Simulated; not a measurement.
This guess for Hf3TiN4 is about to be relaxed.

```
Hf Ti N
1.0
     3.43183    0.00000    0.00000
     0.00000    3.43183    0.00000
     0.00000    0.00000    9.70669
Hf Ti N
3 1 4
Direct
  0.00000 0.00000 0.75000
  0.50000 0.50000 0.00000
  0.00000 0.00000 0.25000
  0.50000 0.50000 0.50000
  0.00000 0.00000 0.00000
  0.50000 0.50000 0.25000
  0.00000 0.00000 0.50000
  0.50000 0.50000 0.75000
```

Theory: DFT PBE, scalar-relativistic, plane waves, PAW. Cutoff 420 eV, Gaussian smearing, Γ-centred meshes. Cell and atoms relax first on a coarse mesh and then on a finer one. In between, the cell is made exact in the group found at 0.06 Å. In metals the finer mesh still leaves noise of several meV/atom or more. The steps can't lower the symmetry of their start. Collinear spin, starting moments Ti 1.0 μB; they died out on the coarse mesh, so the last step has no spin.

A guess keeps its type if space group and coordination stay and the shape of the cell changes little (axis ratios within about 15 %, angles within 6°); the volume may change.

**Question.** Will the relaxed cell still be of the starting type?

**Answer.** It keeps its type. The symmetry stays P4/mmm (No. 123). The volume per atom shrinks by 20.8 %, from 14.3 to 11.3 Å³. The shortest distance goes from 2.43 Å (Hf–N and Ti–N) to 2.16 Å (Hf–N). The ratio c/a of the conventional cell changes by a factor of 1.00. Counting neighbours within 15 % of an atom's shortest distance, the start has Hf 6, N 6, Ti 6 and the end Hf 6, N 6, Ti 6.

Formation energies are uncorrected and refer to the elements' standard structures at the same level (N₂ as a molecule).

**Question.** At what energy does it end?

**Answer.** −1.65 eV/atom. Whether it is stable depends on the other phases of the system, which aren't compared here.

The last run used a 12×12×4 mesh (in the run's order of axes) for its 8-atom cell and Gaussian smearing of 0.10 eV. Spin–orbit coupling, which can matter for Hf, is left out. Symmetry constrained the relaxation, so the result can be a saddle point.

Wall time of the runs with 8 atoms in the input, where recorded: PBE single point, 2 min; PBE cell relaxation (2 runs), 6.1 to 7 min each. They ran on one thread of AMD EPYC (Zen 3). Launch command: `dft run input.yaml --threads 1 --pin off --max-ram 2560MiB --backend cpu --events-out ev --progress --plain --runs-dir out`. This isn't a like-for-like benchmark. The hosts were shared, so the times are rough. The program was a development build.
